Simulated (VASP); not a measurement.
A run of VASP 6.6.1 is set up as follows.

INCAR

```
PREC = Accurate
ENCUT = 520
EDIFF = 1E-6
ISMEAR = 0
SIGMA = 0.1
LREAL = F
LASPH = T
NELM = 100
ALGO = Fast
ISIF = 2
LWAVE = F
LCHARG = T
LDIPOL = T
IDIPOL = 3
DIPOL = 0.5 0.5 0.500
GGA = PE
IVDW = 12
LELF = T
LVHAR = T
LVACPOTAV = T
NBANDS = 20
```

KPOINTS

```
regular mesh
0
Gamma
  15 15 1
```

The input POSCAR:

```
NbTe2
1.0
    3.5223179997      0.0000000000      0.0000000000
   -1.7611589999      3.1126702734      0.0000000000
    0.0000000000      0.0000000000     32.0000000000
Nb Te
1 2
Direct
    0.0000000000      0.0000000000      0.5000000000
    0.3313509051      0.6627018102      0.5591578207
    0.6686490949      0.3372981898      0.4408421793
```

Potentials or basis: VASP PAW PBE potentials, release 64 (Nb_sv, Te).

The run is started by

```sh
$ cat potpaw_PBE.64/Nb_sv/POTCAR potpaw_PBE.64/Te/POTCAR > POTCAR
$ mpirun -np 1 vasp_std > vasp.out
```

**Question.** What does it give for the work function of the upper face?

**Answer.** 4.55 eV.

**Question.** Estimate the band gap on the k mesh.

**Answer.** None (metal or under the smearing width).

**Question.** Estimate the dispersion energy per atom.

**Answer.** -0.403 eV.

**Question.** Predict the largest force.

**Answer.** 0.014 eV/Å.

Forces in eV/Å, atoms in the order of the input:
```
Nb   0.000  0.000  0.000
Te   0.000 -0.003 -0.014
Te   0.000  0.003  0.014
```

Spin-orbit coupling is left out, which matters for the levels of Te.

The PBE+D3(BJ) single point behind this (3 atoms in its input) took 7 min (wall time) on one MPI rank of Intel Xeon 6975P-C (Granite Rapids). The host was shared, so the time is rough.
